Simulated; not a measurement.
The guess for Al₂P was made by a generator: 4-, 5-connected net, elements by coordination (P-1, No. 2). The dimensions are guesses.

Space group P-1 (No. 2). a = 3.631 Å, b = 4.361 Å, c = 5.430 Å, α = 70.41°, β = 78.95°, γ = 86.47°
```json
{"atom": "Al", "site": "2i", "symmetry": "1", "x": "0.2805", "y": "0.2818", "z": "0.8185"}
{"atom": "Al", "site": "2i", "symmetry": "1", "x": "0.7935", "y": "0.5223", "z": "0.6718"}
{"atom": "P", "site": "2i", "symmetry": "1", "x": "0.8716", "y": "0.9803", "z": "0.7544"}
```

These are results of DFT PBE, scalar-relativistic, plane waves, PAW, not measurements. Cutoff 420 eV, Gaussian smearing, Γ-centred meshes. Cell and atoms relax first on a coarse mesh and then on a finer one. In between, the cell is made exact in the group found at 0.06 Å. In metals the finer mesh still leaves noise of several meV/atom or more. The steps can't lower the symmetry of their start. No spin polarisation.

A guess keeps its type if space group and coordination stay and the shape of the cell changes little (axis ratios within about 15 %, angles within 6°); the volume may change.

Q: Does it keep its structure type, or change into something else?

A: It doesn't keep its type. The symmetry stays P-1 (No. 2). The volume per atom grows by 40.9 %, from 13.3 to 18.7 Å³. The shortest distance goes from 2.08 Å (Al–Al) to 2.40 Å (Al–P). Counting neighbours within 15 % of an atom's shortest distance, the start has Al 4/5, P 5 and the end Al 4, P 5. In detail, at the end Al on its first site has 2 P at 2.43–2.50 Å and 2 Al at 2.67–2.75 Å; around Al on its second site lie 3 P at 2.40–2.55 Å and 1 Al at 2.67 Å; P has 5 Al at 2.40–2.55 Å.

```
CELL_PARAMETERS angstrom
3.97236 0.00000 0.00000
1.66635 5.47075 0.00000
0.13720 2.79188 5.15359
ATOMIC_POSITIONS crystal
Al 0.15392 0.64809 0.06916
Al 0.65541 0.25546 0.45979
Al 0.34459 0.74454 0.54021
Al 0.84608 0.35191 0.93084
P 0.78827 0.91967 0.27309
P 0.21173 0.08033 0.72691
```

The last run used a 10×8×8 mesh (in the run's order of axes) for its 6-atom cell and Gaussian smearing of 0.10 eV. Symmetry constrained the relaxation, so the result can be a saddle point.

In counts of neighbours, a slash parts the counts of unlike sites.

Wall-clock times with 6 atoms in the input, where recorded: PBE single point, 3.8 s; PBE cell relaxation (2 runs), 2.6 to 3 min each. They ran on one thread of Arm Neoverse V2. Launch command: `dft run input.yaml --threads 1 --pin off --max-ram 2560MiB --backend cpu --events-out ev --progress --plain --runs-dir out`. The times give a sense of scale, and aren't a controlled comparison. The hosts were shared, so the times are rough. The program was a development build.
